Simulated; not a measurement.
Cd2Te: a bulk modulus from differences

The structure comes from a generated guess, relaxed at this level; another structure or a mixture of phases may lie lower.

Level of theory: DFT PBE, scalar-relativistic, plane waves, PAW. Plane waves to 420 eV, a 12×12×8 mesh through Γ for the 3-atom cell and 0.10 eV Gaussian smearing; no spin polarisation.

```cif
data_structure
_symmetry_space_group_name_H-M 'P 1'
_symmetry_Int_Tables_number 1
_cell_length_a 4.3010
_cell_length_b 4.3010
_cell_length_c 5.3392
_cell_angle_alpha 90.000
_cell_angle_beta 90.000
_cell_angle_gamma 120.000
_cell_volume 85.53
loop_
_atom_site_label
_atom_site_type_symbol
_atom_site_fract_x
_atom_site_fract_y
_atom_site_fract_z
_atom_site_occupancy
Cd1 Cd 0.33333 0.66667 0.32623 1
Cd2 Cd 0.66667 0.33333 0.67377 1
Te1 Te 0.00000 0.00000 0.00000 1
```

The cell was set to several volumes, with shape and atoms relaxed at each where symmetry leaves them free. Pressure is positive in compression, and energies count from the lowest row. No row has a gap on its mesh.

```
row  V (Å³/atom)  P (GPa)  ΔE (meV/atom)
  1       25.090     6.45           59.9
  2       25.946     4.34           31.4
  3       26.801        ?              ?
  4       27.656     1.17            3.1
  5       28.512     0.00            0.0
  6       29.367    -0.98            2.7
  7       30.222    -1.78           10.0
  8       31.363    -2.57           25.6
```

Question: Find B = −V·ΔP/ΔV from rows 4 and 6 and from rows 1 and 2, and from the two its slope B′ and its value B0 at zero pressure.

Answer: Rows 4 and 6 give −(27.656 + 29.367)/2 × (-0.98 − (1.17))/(29.367 − 27.656) = 35.8 GPa at a mean pressure of 0.09 GPa. Rows 1 and 2 give −(25.090 + 25.946)/2 × (4.34 − (6.45))/(25.946 − 25.090) = 62.9 GPa at a mean pressure of 5.39 GPa. So B′ = (62.9 − 35.8)/(5.39 − (0.09)) = 5.11 and B0 = 35.8 − 5.11 × (0.09) = 35.3 GPa. A third-order Birch–Murnaghan fit to all the energies gives B0 = 35.4 GPa and B′ = 5.5.

Question: Estimate the pressure and energy of row 3.

Answer: From row 5, V0 = 28.512 × (1 + (0.00)/35.3) = 28.512 Å³/atom. Murnaghan's form P = (B0/B′)·[(V0/V)^B′ − 1] gives (35.3/5.11) × [(28.512/26.801)^5.11 − 1] = 2.57 GPa; the computed pressure is 2.61 GPa, so the estimate is off by -0.04 GPa. The work of compression from row 4, with the mean of the two pressures, gives ΔE = 3.1 + (2.57 + 1.17)/2 × (27.656 − 26.801)/160.2 × 1000 = 13.1 meV/atom (1 eV/Å³ = 160.2 GPa); the computed value is 13.0 meV/atom.

These runs have no spin–orbit coupling, which can matter for Te. All volumes keep the k mesh of the relaxed cell. A later test with randomly moved atoms came back to the same energy, though modes that don't fit the test's cell weren't probed.

Wall time of the runs with 3 atoms in the input, where recorded: PBE cell relaxation (2 runs), 17 to 72 s each; PBE fixed-volume relaxation (7 runs), 48 to 63 s each. They ran on one thread of Intel Xeon at 2.7 GHz. Launch command: `dft run input.yaml --threads 1 --pin off --max-ram 2560MiB --backend cpu --events-out ev --progress --plain --runs-dir out`. This isn't a like-for-like benchmark. The hosts were shared, so the times are rough. The program was a development build.
